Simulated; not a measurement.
Theory: DFT PBE, scalar-relativistic, plane waves, PAW. Cutoff 420 eV, Γ-centred meshes of about 0.25 Å⁻¹ or finer for metals and 0.3 Å⁻¹ for insulators (2π included), Gaussian smearing. No spin polarisation.

Relaxed structures of Rb3Li2LaSi2, with energies over the first row. Coordination counts La, Li or Rb atoms around Si (for each partner element, those within 1.25 times its shortest distance or 1.15 times the sum of covalent radii, where it is the nearest in units of that sum or under 1.3; a plus sign parts groups by distance over the sum of covalent radii; a slash parts the counts of unlike sites).

```csv
#,form,sites,V (Å³/atom),coordination,ΔE (meV/atom)
1,C2/m,"Rb 2a, 4i; Li 4f; La 2c; Si 4i",47.9,Si 6,0
2,Pm,"Rb 1a, 1b, 1a; Li 1a, 1b; La 1b; Si 1a, 1b",39.1,Si 2+5/6+1,18
```

A further structure, relaxed alike:

```yaml
crystal:
  lattice:
    - [6.50911, 0.00000, 0.00000]
    - [0.00000, 6.50911, 0.00000]
    - [0.00000, 0.00000, 8.17933]
  atoms:
    - { symbol: Rb, position: [0.50000, 0.00000, 0.72594] }
    - { symbol: Rb, position: [0.00000, 0.50000, 0.72594] }
    - { symbol: Rb, position: [0.50000, 0.50000, 0.10408] }
    - { symbol: Li, position: [0.50000, 0.00000, 0.32568] }
    - { symbol: Li, position: [0.00000, 0.50000, 0.32568] }
    - { symbol: La, position: [0.00000, 0.00000, 0.12212] }
    - { symbol: Si, position: [0.00000, 0.00000, 0.76880] }
    - { symbol: Si, position: [0.00000, 0.00000, 0.48095] }
```

Question: Where does it fall in the ranking, and at what energy?

Answer: It is the highest, 159 meV/atom above row 1, with space group P4mm (No. 99) and 43.3 Å³/atom. Counting La, Li or Rb atoms around Si, this cell has Si 1+4/5 and row 1 has Si 6. This cell and row 1 both hold Si–Si pairs. Rb on a site of symmetry 2mm has 2 Si at 3.27 Å, 1 Li at 3.27 Å, 2 Si at 3.82 Å, 6 Rb at 4.49–4.60 Å and 2 La at 4.59 Å; Li is surrounded by 1 Rb at 3.27 Å, 2 Si at 3.49 Å, 2 La at 3.66 Å and 2 Rb at 3.73 Å; La is surrounded by 2 Si at 2.89–2.93 Å, 4 Li at 3.66 Å and 8 Rb at 4.59–4.61 Å; Si on its first site is surrounded by 1 Si at 2.35 Å, 1 La at 2.89 Å and 4 Rb at 3.27 Å; 2 more sites not described.

Even the lowest cell shown lies +0.08 eV/atom against the elements' standard structures at this level. For metals, differences of a few meV/atom aren't resolved. With atoms moved at random, row 1 (by 192 meV/atom) fell into a lower structure and row 2 came back. The further cell had no clear such test and can be a saddle point. Some structure types and database cells were kept out of the candidates from the start, so a known form may be missing.

Wall times, where recorded: PBE cell relaxation (3 runs, 8 atoms), 4.3 to 7.3 min each on one thread; PBE phonon run, 11 min on 3 threads. They ran on Intel Xeon at 2.7 GHz. Launch command of the longest: `dft run input.yaml --threads 3 --pin off --max-ram 7680MiB --backend cpu --events-out ev --progress --plain --runs-dir out`. Each time covers all that its run computed. The hosts were shared, and the program was a development build.
